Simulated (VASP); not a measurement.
# HgSe in VASP 6.6.1, single-point calculation

INCAR

```
LREAL = .FALSE.
IBRION = -1
LCHARG = .FALSE.
PREC = Accurate
ISIF = 2
LASPH = .TRUE.
LWAVE = .FALSE.
NBANDS = 16
NELM = 76
SIGMA = 0.02
ENCUT = 520
ISMEAR = -1
EDIFF = 1E-7
NSW = 0
GGA = PE
```

KPOINTS

```
KPOINTS created by Atomic Simulation Environment
0
Gamma
8 8 8
0 0 0
```

POSCAR

```
Hg Se
 1.0000000000000000
     3.1520440000000001    0.0000000000000000    3.0926650000000002
     0.0000000000000000    3.0926650000000002    3.0926650000000002
     3.1520440000000001    3.0926650000000002    0.0000000000000000
 Hg  Se
   1   1
Cartesian
  0.0000000000000000  0.0000000000000000  0.0000000000000000
  1.5760220000000000  1.5463325000000001  1.5463325000000001
```

The recommended PBE PAW datasets give the neutral cell 18 valence electrons.

Command

```
mpirun -np 1 vasp_std
```

Standard output (part)

```
|     EEEEEEE  RRRRRR   RRRRRR   OOOOOOO  RRRRRR      ###     ###     ###     |
|     E        R     R  R     R  O     O  R     R     ###     ###     ###     |
|     E        R     R  R     R  O     O  R     R     ###     ###     ###     |
|     EEEEE    RRRRRR   RRRRRR   O     O  RRRRRR       #       #       #      |
|     E        R    R   R    R   O     O  R    R      ###     ###     ###     |
|     EEEEEEE  R     R  R     R  OOOOOOO  R     R     ###     ###     ###     |
|     ERROR: the triple product of the basis vectors is negative exchange     |
|     two basis vectors                                                       |
|       ---->  I REFUSE TO CONTINUE WITH THIS SICK JOB ... BYE!!! <----       |
```

VASP stopped before the first electronic step.

The fault: left-handed cell vectors.

The run took about 0.8 s on one core of a shared host (Intel Xeon Platinum 8488C).
